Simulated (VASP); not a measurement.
# Ti4N3 in VASP: relaxation of the atoms with LDA

Aim: the relaxation of the atoms of Ti4N3 with LDA.

All numbers are computed with VASP 6.6.1; they aren't measurements. Logs are shortened: lines on timing, memory, paths and dates and some standing lists are left out, and cuts for length are marked.

### Step 1. The slab as given

The cell holds a slab with vacuum, 7 atoms: a = 2.953 Å, b = 2.953 Å, c = 28.871 Å, α = 90.00°, β = 90.00°, γ = 120.00°.

The cell was built by a generator and needn't be a form met in nature.

### Step 2. Relaxation of the atoms, LDA

INCAR

```
PREC = Accurate ; ENCUT = 520
EDIFF = 1E-6 ; ISMEAR = 1
SIGMA = 0.1 ; LREAL = False
LASPH = True ; NELM = 120
ALGO = Normal ; ISIF = 2
LWAVE = False ; LCHARG = False
LDIPOL = True ; IDIPOL = 3
DIPOL = 0.5 0.5 0.500 ; IBRION = 2
NSW = 90 ; EDIFFG = -0.02
KPAR = 2
```

KPOINTS

```
Automatic mesh
0
Gamma
  13 13 1
```

POSCAR

```
Ti4N3
1.0
    2.9525243200      0.0000000000      0.0000000000
   -1.4762622100      2.5569611500      0.0000000000
    0.0000000000      0.0000000000     28.8711523200
Ti N
4 3
Selective dynamics
Direct
    0.0000000000      0.0000000000      0.3747513700  F F F
    0.6666670000      0.3333330000      0.4582493100  T T T
    0.3333330000      0.6666670000      0.5417506900  T T T
    0.0000000000      0.0000000000      0.6252486300  T T T
    0.3333330000      0.6666670000      0.4165003400  T T T
    0.0000000000      0.0000000000      0.5000017200  T T T
    0.6666670000      0.3333330000      0.5834996600  T T T
```

Potentials or basis: VASP PAW LDA potentials, release 64 (Ti_sv, N).

The run is started by

```console
> cat potpaw_LDA.64/Ti_sv/POTCAR potpaw_LDA.64/N/POTCAR > POTCAR
> mpirun -np 2 vasp_std > vasp.out
```

OUTCAR:

```text
PREC = Accurate
   ENCUT = 520
   EDIFF = 1E-6
   ISMEAR = 1
   LREAL = False
   LASPH = True
   NELM = 120
   ISIF = 2
   IBRION = 2
   NSW = 90
   EDIFFG = -0.02

 ion  position               nearest neighbor table
   1  0.000  0.000  0.375-   5 2.09   5 2.09   5 2.09
   2  0.667  0.333  0.458-   5 2.09   5 2.09   5 2.09   6 2.09   6 2.09   6 2.09
   3  0.333  0.667  0.542-   7 2.09   6 2.09   7 2.09   6 2.09   6 2.09   7 2.09
   4  0.000  0.000  0.625-   7 2.09   7 2.09   7 2.09
   5  0.333  0.667  0.417-   2 2.09   1 2.09   2 2.09   1 2.09   1 2.09   2 2.09
   6  0.000  0.000  0.500-   3 2.09   3 2.09   3 2.09   2 2.09   2 2.09   2 2.09
   7  0.667  0.333  0.583-   3 2.09   4 2.09   3 2.09   4 2.09   4 2.09   3 2.09

  LATTYP: Found a hexagonal cell.
 ALAT       =     2.9525243200
 C/A-ratio  =     9.7784638468

  Lattice vectors:

 A1 = (   2.9525243200,   0.0000000000,   0.0000000000)
 A2 = (  -1.4762622100,   2.5569611500,   0.0000000000)
 A3 = (   0.0000000000,   0.0000000000,  28.8711523200)

Analysis of symmetry for initial positions (statically):
=====================================================================
 Subroutine PRICEL returns:
 Original cell was already a primitive cell.

 Routine SETGRP: Setting up the symmetry group for a
 hexagonal supercell.

 Subroutine GETGRP returns: Found 12 space group operations
 (whereof 12 operations were pure point group operations)
 out of a pool of 24 trial point group operations.

The static configuration has the point symmetry D_3d.

Analysis of symmetry for dynamics (positions and initial velocities):
=====================================================================
 Subroutine PRICEL returns:
 Original cell was already a primitive cell.

 Routine SETGRP: Setting up the symmetry group for a
 hexagonal supercell.

 Subroutine GETGRP returns: Found 12 space group operations
 (whereof 12 operations were pure point group operations)
 out of a pool of 24 trial point group operations.

The dynamic configuration has the point symmetry D_3d.

Analysis of constrained symmetry for selective dynamics:
=====================================================================
 Subroutine PRICEL returns:
 Original cell was already a primitive cell.

 Routine SETGRP: Setting up the symmetry group for a
 hexagonal supercell.

 Subroutine GETGRP returns: Found  6 space group operations
 (whereof  6 operations were pure point group operations)
 out of a pool of 24 trial point group operations.

The constrained configuration has the point symmetry C_3v.

 Subroutine INISYM returns: Found  6 space group operations
 (whereof  6 operations are pure point group operations),
 and found     1 'primitive' translations

----------------------------------------------------------------------------------------

                                     Primitive cell

  volume of cell :     217.9625

  direct lattice vectors                    reciprocal lattice vectors
     2.952524320  0.000000000  0.000000000     0.338693230  0.195544628  0.000000000
    -1.476262210  2.556961150  0.000000000     0.000000000  0.391089243  0.000000000
     0.000000000  0.000000000 28.871152320     0.000000000  0.000000000  0.034636650

  length of vectors
     2.952524320  2.952524417 28.871152320     0.391089256  0.391089243  0.034636650

  position of ions in fractional coordinates (direct lattice)
     0.000000000  0.000000000  0.374751370
     0.666667000  0.333333000  0.458249310
     0.333333000  0.666667000  0.541750690
     0.000000000  0.000000000  0.625248630
     0.333333000  0.666667000  0.416500340
     0.000000000  0.000000000  0.500001720
     0.666667000  0.333333000  0.583499660

  ion indices of the primitive-cell ions
   primitive index   ion index
                 1           1
                 2           2
                 3           3
                 4           4
                 5           5
                 6           6
                 7           7

----------------------------------------------------------------------------------------

 KPOINTS: Automatic mesh

Automatic generation of k-mesh.
 Grid dimensions read from file:
 generate k-points for:   13   13    1

 Generating k-lattice:

  Cartesian coordinates                     Fractional coordinates (reciprocal lattice)
     0.026053325  0.015041894  0.000000000     0.076923077  0.000000000  0.000000000
     0.000000000  0.030083788  0.000000000     0.000000000  0.076923077  0.000000000
     0.000000000  0.000000000  0.034636650     0.000000000  0.000000000  1.000000000

  Length of vectors
     0.030083789  0.030083788  0.034636650

  Shift w.r.t. Gamma in fractional coordinates (k-lattice)
     0.000000000  0.000000000  0.000000000

 Subroutine IBZKPT returns following result:
 ===========================================

 Found     21 irreducible k-points:

 Following reciprocal coordinates:
            Coordinates               Weight
  0.000000  0.000000  0.000000      1.000000
  0.076923 -0.000000  0.000000      6.000000
  0.153846 -0.000000  0.000000      6.000000
  0.230769 -0.000000  0.000000      6.000000
  0.307692 -0.000000  0.000000      6.000000
  0.384615 -0.000000  0.000000      6.000000
[... 13 lines left out ...]
  0.384615  0.230769  0.000000      6.000000
  0.307692  0.307692  0.000000      6.000000
   k-points           NKPTS =     21   k-points in BZ     NKDIM =     21   number of bands    NBANDS=     37
   number of dos      NEDOS =    301   number of ions     NIONS =      7
   total plane-waves  NPLWV = 124416
   dimension x,y,z NGX =    24 NGY =   24 NGZ =  216
   dimension x,y,z NGXF=    48 NGYF=   48 NGZF=  432
   ions per type =               4   3
   NGX,Y,Z   is equivalent  to a cutoff of  13.51, 13.51, 12.44 a.u.
   NGXF,Y,Z  is equivalent  to a cutoff of  27.03, 27.03, 24.88 a.u.
 SYSTEM =  unknown system
   PREC   = accura    normal or accurate (medium, high low for compatibility)
   ISTART =      0    job   : 0-new  1-cont  2-samecut
   ICHARG =      2    charge: 1-file 2-atom 10-const
   ISPIN  =      1    spin polarized calculation?
   LNONCOLLINEAR =      F non collinear calculations
   LSORBIT =      F    spin-orbit coupling
   LASPH  =      T    aspherical Exc in radial PAW
   ENCUT  =  520.0 eV  38.22 Ry    6.18 a.u.   5.49  5.49 53.68*2*pi/ulx,y,z
   NELM   =    120;   NELMIN=  2; NELMDL= -5     # of ELM steps
   EDIFF  = 0.1E-05   stopping-criterion for ELM
   LREAL  =      F    real-space projection
   EDIFFG = -.2E-01   stopping-criterion for IOM
   NSW    =     90    number of steps for IOM
   IBRION =      2    ionic relax: 0-MD 1-quasi-New 2-CG
   NFREE  =      1    steps in history (QN), initial steepest desc. (CG)
   ISIF   =      2    stress and relaxation
   ISYM   =      2    0-nonsym 1-usesym 2-fastsym
   POTIM  = 0.5000    time-step for ionic-motion
   TEBEG  =    0.0;   TEEND  =   0.0 temperature during run
   PSTRESS=    0.0 pullay stress
   NELECT =      63.0000    total number of electrons
   NUPDOWN=      -1.0000    fix difference up-down
   EMIN   =  10.00;   EMAX   =-10.00  energy-range for DOS
   EFERMI =   0.00;   METHOD = LEGACY
   ISMEAR =     1;   SIGMA  =   0.10  broadening in eV -4-tet -1-fermi 0-gaus
   EFERMI_NEDOS =   21; number of points for ismear=-14 and -15
   IALGO  =     38    algorithm
   IMIX   =      4    mixing-type and parameters
     AMIX     =   0.40;   BMIX     =  1.00
     AMIX_MAG =   1.60;   BMIX_MAG =  1.00
  volume/ion in A,a.u.               =      31.14       210.13
  Fermi-wavevector in a.u.,A,eV,Ry     =   1.082417  2.045471 15.940935  1.171626
  Thomas-Fermi vector in A             =   2.218458
   LORBIT       =      0    0 simple, 1 ext, 2 COOP (PROOUT), +10 PAW based schemes
   GGA     = CA    functional components
   LHFCALC =     F    Hartree Fock is set to
   AEXX    =    0.0000 exact exchange contribution
   IVDW    =     0    specifies the selected vdW correction
   LEPSILON=     F    determine dielectric tensor
   LRPA    =     F    only Hartree local field effects (RPA)
 conjugate gradient relaxation of ions
 non-spin polarized calculation
 Methfessel and Paxton  Order N= 1 SIGMA  =   0.10
  energy-cutoff  :      520.00
  volume of cell :      217.96
 maximum number of plane-waves:      5971
 NGX is ok and might be reduce to    24
   NGX = 11   NGY = 11   NGZ =107

--------------------------------------- Ionic step        1  -------------------------------------------

 number of electron      62.9999999 magnetization

 Free energy of the ion-electron system (eV)
  ---------------------------------------------------
  ext. energy  EPLUGINS =         0.00000000
  ---------------------------------------------------
  free energy    TOTEN  =       -71.59877191 eV

  energy without entropy =      -71.59996549  energy(sigma->0) =      -71.59916977

------------------------ aborting loop because EDIFF is reached ----------------------------------------

  FORCE on cell =-STRESS in cart. coord.  units (eV):
  Direction    XX          YY          ZZ          XY          YZ          ZX
  --------------------------------------------------------------------------------------
  -------------------------------------------------------------------------------------
  Total       -3.2313041     -3.2313043     -4.1582628      0.0000001     -0.0000000      0.0000000
  in kB      -23.7523552    -23.7523568    -30.5661532      0.0000005     -0.0000000      0.0000000
  external PRESSURE =     -26.0236217 kB  Pullay stress =       0.0000000 kB
[... 104 lines left out ...]
  FREE ENERGIE OF THE ION-ELECTRON SYSTEM (eV)
  ---------------------------------------------------
  free  energy   TOTEN  =       -71.7539246587 eV

  energy  without entropy=      -71.7532512389  energy(sigma->0) =      -71.75370019

[... ionic steps 4 to 10 ...]

--------------------------------------- Ionic step       11  -------------------------------------------

 number of electron      62.9999999 magnetization

------------------------ aborting loop because EDIFF is reached ----------------------------------------

  FORCE on cell =-STRESS in cart. coord.  units (eV):
  Direction    XX          YY          ZZ          XY          YZ          ZX
  --------------------------------------------------------------------------------------
  -------------------------------------------------------------------------------------
  Total       -1.6656400     -1.6656401     -0.2354213      0.0000000      0.0000000      0.0000000
  in kB      -12.2436242    -12.2436250     -1.7305122      0.0000002      0.0000000      0.0000000
  external PRESSURE =      -8.7392538 kB  Pullay stress =       0.0000000 kB
[... 63 lines left out ...]
  FREE ENERGIE OF THE ION-ELECTRON SYSTEM (eV)
  ---------------------------------------------------
  free  energy   TOTEN  =       -71.7964607204 eV

  energy  without entropy=      -71.7947716678  energy(sigma->0) =      -71.79589770

 dipolmoment           0.000000      0.000000      0.000006 electrons x Angstroem

--------------------------------------- Ionic step       13  -------------------------------------------

 number of electron      63.0000001 magnetization

 dipolmoment           0.000000      0.000000     -0.000094 electrons x Angstroem

 Free energy of the ion-electron system (eV)
  ---------------------------------------------------
  ext. energy  EPLUGINS =         0.00000000
  ---------------------------------------------------
  free energy    TOTEN  =       -71.79653571 eV

  energy without entropy =      -71.79487215  energy(sigma->0) =      -71.79598119

 E-fermi :   0.4002     XC(G=0):  -5.0718

 val. band max:        0.3977379172   @ k =   0.3846   0.2308   0.0000
 cond. band min:       0.4134284827   @ k =   0.3077   0.3077   0.0000
 fundamental gap:      0.0156905656
 Fermi energy:         0.4001746649

 k-point     1 :       0.0000    0.0000    0.0000
  band No.  band energies     occupation
      1     -56.3899      2.00000
      2     -56.3382      2.00000
      3     -55.9442      2.00000
      4     -55.9434      2.00000
      5     -33.4221      2.00000
      6     -33.1536      2.00000
[... 829 lines left out ...]
     36       2.1207     -0.00000
     37       2.4708      0.00000

------------------------ aborting loop because EDIFF is reached ----------------------------------------

 vacuum level on the upper side and lower side of the slab       (xc-potential included)        -0.118        -0.127

  FORCE on cell =-STRESS in cart. coord.  units (eV):
  Direction    XX          YY          ZZ          XY          YZ          ZX
  --------------------------------------------------------------------------------------
  -------------------------------------------------------------------------------------
  Total       -1.6222819     -1.6222820     -0.0566671      0.0000000      0.0000000      0.0000000
  in kB      -11.9249118    -11.9249126     -0.4165432      0.0000002      0.0000000      0.0000000
  external PRESSURE =      -8.0887892 kB  Pullay stress =       0.0000000 kB

 VOLUME and BASIS-vectors are now :
 -----------------------------------------------------------------------------
  energy-cutoff  :      520.00
  volume of cell :      217.96
      direct lattice vectors                 reciprocal lattice vectors
     2.952524320  0.000000000  0.000000000     0.338693230  0.195544628  0.000000000
    -1.476262210  2.556961150  0.000000000     0.000000000  0.391089243  0.000000000
     0.000000000  0.000000000 28.871152320     0.000000000  0.000000000  0.034636650
[... 13 lines left out ...]
  FREE ENERGIE OF THE ION-ELECTRON SYSTEM (eV)
  ---------------------------------------------------
  free  energy   TOTEN  =       -71.7965357076 eV

  energy  without entropy=      -71.7948721493  energy(sigma->0) =      -71.79598119

 reached required accuracy - stopping structural energy minimisation

 vacuum level on the upper side and lower side of the slab         5.154         5.143
```

Wall time 18 min (2 MPI ranks of Intel Xeon Platinum 8488C (Sapphire Rapids), shared host); peak memory 0.35 GiB.

Results:

- Free energy: -71.7965 eV
- Energy gained by relaxing: 28.3 meV/atom
- Ionic steps: 13
- Band gap on the k mesh: none (metal or under the smearing width)

Step by step:
```csv
step,energy change (eV),largest force (eV/Å),pressure (GPa)
1,0.0000,1.5256,-2.60
2,-0.1547,0.9036,-1.86
3,-0.1552,0.9338,-1.91
4,-0.1695,0.7282,-1.88
5,-0.1713,0.6238,-1.85
6,-0.1771,0.4876,-1.85
7,-0.1801,0.2894,-1.84
8,-0.1856,0.2195,-1.67
9,-0.1901,0.3180,-1.30
10,-0.1936,0.1939,-1.16
11,-0.1968,0.1153,-0.87
12,-0.1977,0.0353,-0.83
13,-0.1978,0.0054,-0.81
```

Final structure:
```
Ti N
1.0
     2.95252    0.00000    0.00000
    -1.47626    2.55696    0.00000
     0.00000    0.00000   28.87115
Ti N
4 3
Direct
  0.00000 0.00000 0.37475
  0.66667 0.33333 0.45421
  0.33333 0.66667 0.53976
  0.00000 0.00000 0.61922
  0.33333 0.66667 0.41256
  0.00000 0.00000 0.49697
  0.66667 0.33333 0.58141
```
